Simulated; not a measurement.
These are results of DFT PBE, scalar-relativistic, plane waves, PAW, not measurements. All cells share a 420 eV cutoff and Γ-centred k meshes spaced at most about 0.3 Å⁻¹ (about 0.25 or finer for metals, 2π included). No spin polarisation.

These are static total energies at zero pressure.

Two forms of Sc₂Si₃Se were relaxed alike.

A.

```
CELL_PARAMETERS angstrom
4.86520 0.00000 0.00000
-2.43260 4.21339 0.00000
0.00000 0.00000 8.05436
ATOMIC_POSITIONS crystal
Sc 0.00000 0.00000 0.30614
Sc 0.00000 0.00000 0.69386
Si 0.50000 0.00000 0.50000
Si 0.00000 0.50000 0.50000
Si 0.50000 0.50000 0.50000
Se 0.00000 0.00000 0.00000
```

B.

```
CELL_PARAMETERS angstrom
3.83547 -4.11448 0.00000
3.83547 4.11448 0.00000
0.00000 0.00000 3.76782
ATOMIC_POSITIONS crystal
Sc 0.00000 0.50000 0.50000
Sc 0.50000 0.00000 0.50000
Si 0.18610 0.81390 0.00000
Si 0.81390 0.18610 0.00000
Si 0.00000 0.00000 0.50000
Se 0.50000 0.50000 0.00000
```

Task: Which is lower in energy, and by how much?

Result: B is lower, by 139 meV/atom. A has space group P6/mmm (No. 191), 27.5 Å³/atom and no gap on its mesh; B has space group Cmmm (No. 65), 19.8 Å³/atom and no gap. Counting Se or Si atoms around Sc (for each partner element, those within 1.25 times its shortest distance or 1.15 times the sum of covalent radii, where it is the nearest in units of that sum or under 1.3; a plus sign parts groups by distance over the sum of covalent radii), A has Sc 1+6 and B has Sc 6+4. A holds Si–Si nets (shortest 2.43 Å); B holds Si–Si chains (shortest 2.43 Å). The denser one is the lower, and pressure would at first widen the difference. In A, Sc has 1 Se at 2.47 Å, 6 Si at 2.89 Å and 1 Sc at 3.12 Å; Si is surrounded by 4 Si at 2.43 Å and 4 Sc at 2.89 Å; around Se lie 2 Sc at 2.47 Å. In B, around Sc lie 6 Si at 2.74–2.81 Å and 4 Se at 3.39 Å; Si on a site of symmetry m2m has 2 Si at 2.43 Å, 1 Se at 2.58 Å, 4 Sc at 2.74 Å and 1 Si at 3.06 Å; Se has 2 Si at 2.58 Å; 1 more site not described. Both come from invented guesses. The lowest form computed isn't among them: it has space group P-3m1 (No. 164), 18.4 Å³/atom and lies 198 meV/atom below the best shown.

Cells relaxed within their symmetry can be saddle points. Some candidate types were left out of the draw beforehand, so a known form may be missing.
